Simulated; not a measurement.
Relaxing ZrS3

All numbers below come from an electronic-structure code, DFT r2SCAN, scalar-relativistic, plane waves, PAW. Cutoff 500 eV, Γ-centred k mesh, Gaussian smearing, no spin polarisation in the final step.

The start puts ZrS3 on the AlF3 structure type (R-3c, No. 167), with Zr in place of Al, S in place of F, at a guessed volume.

```yaml
crystal:
  lattice:
    - [3.14020, 1.81300, 5.28459]
    - [-3.14020, 1.81300, 5.28459]
    - [0.00000, -3.62599, 5.28459]
  atoms:
    - { symbol: Zr, position: [0.50000, 0.50000, 0.50000] }
    - { symbol: Zr, position: [0.00000, 0.00000, 0.00000] }
    - { symbol: S, position: [0.17750, 0.32250, 0.75000] }
    - { symbol: S, position: [0.75000, 0.17750, 0.32250] }
    - { symbol: S, position: [0.32250, 0.75000, 0.17750] }
    - { symbol: S, position: [0.82250, 0.67750, 0.25000] }
    - { symbol: S, position: [0.25000, 0.82250, 0.67750] }
    - { symbol: S, position: [0.67750, 0.25000, 0.82250] }
```

Cell and atoms relax at zero pressure; the relaxation can't lower the symmetry of the start. After a coarse first stage the cell is made exact in the group found at 0.06 Å.

The zero of energy is the elements' standard structures at the same level; no fitted shifts are applied.

Which crystal results?

It ends in R-3m (No. 166). Conventional cell: a = 6.355 Å, c = 10.168 Å. Around Zr lie 6 S at 2.50 Å; S is coordinated by 2 Zr at 2.50 Å.

```
Zr S
1.0
     3.17767    1.83463    3.38930
    -3.17767    1.83463    3.38930
     0.00000   -3.66926    3.38930
Zr S
1 3
Cartesian
  0.0000 0.0000 0.0000
  1.5888 0.9173 1.6947
  -1.5888 0.9173 1.6947
  0.0000 -1.8346 1.6947
```

What are its volume, energy, density and gap?

The volume per atom is 29.64 Å³, the density is 2.62 g/cm³ and the energy over the elements is -0.67 eV/atom. The gap on the 12×12×12 mesh is 0 eV (a metal).

The final run used a 12×12×12 mesh on its 4-atom cell and 0.10 eV smearing. For metals, differences of a few meV/atom aren't resolved. Symmetry constrained the relaxation, so the result can be a saddle point. The steps took roughly 9 core-minutes in all.